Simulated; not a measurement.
The elements of this relaxed trial crystal are hidden behind letters.

```
lattice vectors (Å)
   5.7313    0.0000    0.0000
   0.0000   11.9573    0.0000
   0.0000    0.0000    3.4536
fractional positions
X 0.8369 0.6669 0.0000
X 0.3369 0.8331 0.0000
X 0.8389 0.9115 0.5000
X 0.3389 0.5885 0.5000
X 0.1631 0.3331 0.0000
X 0.6631 0.1669 0.0000
X 0.1611 0.0885 0.5000
X 0.6611 0.4115 0.5000
Z 0.7082 0.8334 0.0000
Z 0.2082 0.6666 0.0000
Z 0.7101 0.5878 0.5000
Z 0.2101 0.9122 0.5000
Z 0.2918 0.1666 0.0000
Z 0.7918 0.3334 0.0000
Z 0.2899 0.4122 0.5000
Z 0.7899 0.0878 0.5000
```

Level of theory: DFT PBE, scalar-relativistic, plane waves, PAW. Cutoff 420 eV, Γ-centred 4×2×8 mesh (16-atom cell), Gaussian smearing of 0.02 eV, no spin polarisation.

* Space group: Pbam (No. 55)
* Conventional cell: a = 5.731 Å, b = 11.957 Å, c = 3.454 Å
* Volume per atom: 14.79 Å³
* Density: 2.31 g/cm³
* Formation energy: −1.036 eV/atom
* Gap on the 4×2×8 mesh of the 16-atom cell: 3.72 eV

Energies are uncorrected and count from the elements' standard states at the same level.

Question: X is an s-block element of period 2 and Z is a p-block element of period 3. Which elements are they?

Answer: X = Be, Z = S, so the formula is BeS. Density times volume gives a mean mass of 2.31 × 14.79/1.6605 = 20.6 u per atom, and this set has 20.5 u. Among the elements that the hints allow, noble gases aside, only these give it. Around Be on its first site lie 4 S at 2.10–2.13 Å; Be on its second site is surrounded by 4 S at 2.10–2.13 Å; S on its first site is surrounded by 4 Be at 2.10–2.13 Å; 1 more site not described.

Kohn–Sham gaps at this level usually fall short of measured ones. A later test with randomly moved atoms came back to the same energy, though modes that don't fit the test's cell weren't probed.

Wall times with 16 atoms in the input, where recorded: PBE single point, 6.7 s; PBE cell relaxation (2 runs), 42 to 49 s each. They ran on one thread of Intel Xeon 6975P-C (Granite Rapids). Launch command: `dft run input.yaml --threads 1 --pin off --max-ram 2560MiB --backend cpu --events-out ev --progress --plain --runs-dir out`. The times give a sense of scale, and aren't a controlled comparison. The hosts were shared with other jobs. The program was a development build.
